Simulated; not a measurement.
A trial structure of GaS5 was built thus: random cell by space group and Wyckoff sites (Cmmm, No. 65). Its size is a rough estimate.

```
Ga S
1.0
     3.28332   -4.47136    0.00000
     3.28332    4.47136    0.00000
     0.00000    0.00000    5.49704
Ga S
1 5
Direct
  0.00000 0.00000 0.00000
  0.00000 0.50000 0.50000
  0.50000 0.00000 0.50000
  0.00000 0.50000 0.00000
  0.50000 0.00000 0.00000
  0.00000 0.00000 0.50000
```

Method: DFT PBE, scalar-relativistic, plane waves, PAW. Cutoff 420 eV, Gaussian smearing, Γ-centred meshes. Cell and atoms relax first on a coarse mesh, the cell is then made exact in the group found at 0.06 to 0.08 Å, and last on a converged mesh; the steps can't lower the symmetry of their start. No spin polarisation.

A guess keeps its type if space group and coordination stay and the shape of the cell changes little (axis ratios within about 15 %, angles within 6°); the volume may change.

Problem. Does this structure survive the relaxation?

Solution. It doesn't keep its type. The symmetry goes from Cmmm (No. 65) to P4/mmm (No. 123). The volume per atom shrinks by 25.7 %, from 26.9 to 20.0 Å³. The shortest distance goes from 2.75 Å (Ga–S and S–S) to 2.44 Å (Ga–S and S–S). Counting neighbours within 15 % of an atom's shortest distance, the start has Ga 6, S 4/6 and the end Ga 6, S 4/6. In detail, at the end around Ga lie 6 S at 2.44–2.48 Å; S on a site of symmetry mmm is surrounded by 4 S at 2.44–2.48 Å; S on a second site of symmetry mmm has 2 S at 2.44 Å and 2 Ga at 2.48 Å; 1 more site not described.

```xyz
6
Lattice="4.9606 0.0000 0.0000 0.0000 4.9606 0.0000 0.0000 0.0000 4.8752" Properties=species:S:1:pos:R:3 pbc="T T T"
Ga    0.0000    0.0000    0.0000
S     0.0000    2.4803    2.4376
S     2.4803    0.0000    2.4376
S     0.0000    2.4803    0.0000
S     2.4803    0.0000    0.0000
S     0.0000    0.0000    2.4376
```

Energies over the elements count from the elements' standard structures at the same level, with no fitted energy shifts.

Problem. At what energy does it end?

Solution. +0.21 eV/atom. It can't be a ground state, since the elements alone are lower.

The last run used a 6×6×6 mesh for its 6-atom cell and Gaussian smearing of 0.10 eV. An odd number of electrons in the primitive cell allows no gap without spin; a larger cell or a magnetic state could open one. The reference form of S is held partly by dispersion forces, which this level lacks. A later test with randomly moved atoms ended 4 meV/atom lower on a coarse mesh, in Amm2 at a loose tolerance, which is no clear verdict on its stability.

In counts of neighbours, a slash parts the counts of unlike sites.

Time and hardware: 3 of the runs behind this (PBE cell relaxation; inputs of 6 atoms) needed 26 s to 2.1 min of wall time each, on one thread of Intel Xeon Platinum 8488C (Sapphire Rapids). Launch command: `dft run input.yaml --threads 1 --pin off --max-ram 2560MiB --backend cpu --events-out ev --progress --plain --runs-dir out`. The hosts were shared, so the times are rough. The program was a development build.
